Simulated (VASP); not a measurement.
# CuF in VASP 6.6.1, single-point calculation

INCAR

```
NBANDS = 16
NSW = 0
GGA = PE
LASPH = .TRUE.
ISMEAR = -1
LREAL = .FALSE.
LWAVE = .FALSE.
EDIFF = 1E-7
NELM = 120
IBRION = -1
PREC = Low
SIGMA = 0.02
ISIF = 2
LCHARG = .FALSE.
ENCUT = 200
```

KPOINTS

```
KPOINTS created by Atomic Simulation Environment
0
Gamma
10 10 10
0 0 0
```

POSCAR

```
Cu F
 1.0000000000000000
     0.0000000000000000    2.3779736561000000    2.3779736561000000
     2.3779736561000000    0.0000000000000000    2.3779736561000000
     2.3779736561000000    2.3779736561000000    0.0000000000000000
 Cu  F
   1   1
Cartesian
  0.0000000000000000  0.0000000000000000  0.0000000000000000
  1.1889868280500000  1.1889868280500000  1.1889868280500000
```

The recommended PBE PAW datasets give the neutral cell 18 valence electrons.

Command

```
mpirun -np 1 vasp_std
```

Task: Predict the outcome of this run.

Result: It converged. Results: gap between bands v and c on the k mesh -0.02 eV (bands overlap: a metal); least direct gap on the k mesh 0.00 eV; pressure -329.8 GPa. Band v is the last that the valence electrons fill when counted band by band, and c is the next.

OSZICAR

```
N       E                     dE             d eps       ncg     rms          rms(c)
DAV:   1     0.586334063277E+02    0.58633E+02   -0.57731E+03  1608   0.645E+02
DAV:   2    -0.501681412763E+01   -0.63650E+02   -0.58700E+02  1680   0.175E+02
DAV:   3    -0.631124970903E+01   -0.12944E+01   -0.12871E+01  1856   0.279E+01
DAV:   4    -0.631558634468E+01   -0.43366E-02   -0.43365E-02  1720   0.166E+00
DAV:   5    -0.631561364054E+01   -0.27296E-04   -0.27295E-04  1904   0.126E-01    0.114E+01
DAV:   6    -0.510146428268E+01    0.12141E+01   -0.38097E+00  1560   0.271E+01    0.586E+00
DAV:   7    -0.487011744751E+01    0.23135E+00   -0.97212E-01  1552   0.152E+01    0.326E+00
DAV:   8    -0.488140888087E+01   -0.11291E-01   -0.99755E-02  2144   0.471E+00    0.137E+00
DAV:   9    -0.489697139280E+01   -0.15563E-01   -0.25208E-02  1560   0.162E+00    0.603E-02
DAV:  10    -0.489712758316E+01   -0.15619E-03   -0.35048E-04  1848   0.157E-01    0.239E-02
DAV:  11    -0.489713749096E+01   -0.99078E-05   -0.27834E-05  1616   0.775E-02    0.679E-03
DAV:  12    -0.489714422138E+01   -0.67304E-05   -0.28743E-06  2296   0.222E-02    0.430E-03
DAV:  13    -0.489714475720E+01   -0.53582E-06   -0.61409E-07  1792   0.121E-02    0.294E-03
DAV:  14    -0.489714512279E+01   -0.36560E-06   -0.78612E-08  1360   0.299E-03    0.287E-03
DAV:  15    -0.489714524115E+01   -0.11835E-06   -0.51637E-09   800   0.657E-04    0.285E-03
DAV:  16    -0.489714519117E+01    0.49975E-07   -0.78067E-10   832   0.298E-04
   1 F= -.48971452E+01 E0= -.48959969E+01  d E =-.229652E-02
```

Standard output (part)

```
POSCAR found type information on POSCAR CuF
 POSCAR found :  2 types and       2 ions
 LDA part: xc-table for (Slater+PW92), standard interpolation
 POSCAR, INCAR and KPOINTS ok, starting setup
 WAVECAR not read
 entering main loop
```

These settings aren't sound, so the numbers aren't properties of the crystal.

On sound settings PBE gives a gap of -0.04 eV on its mesh and a pressure of 5.7 GPa for the intended cell.

Cost: the VASP run behind this (2 atoms in its input) needed 2.1 s on one MPI rank of Intel Xeon 6975P-C. The host was shared with other jobs.
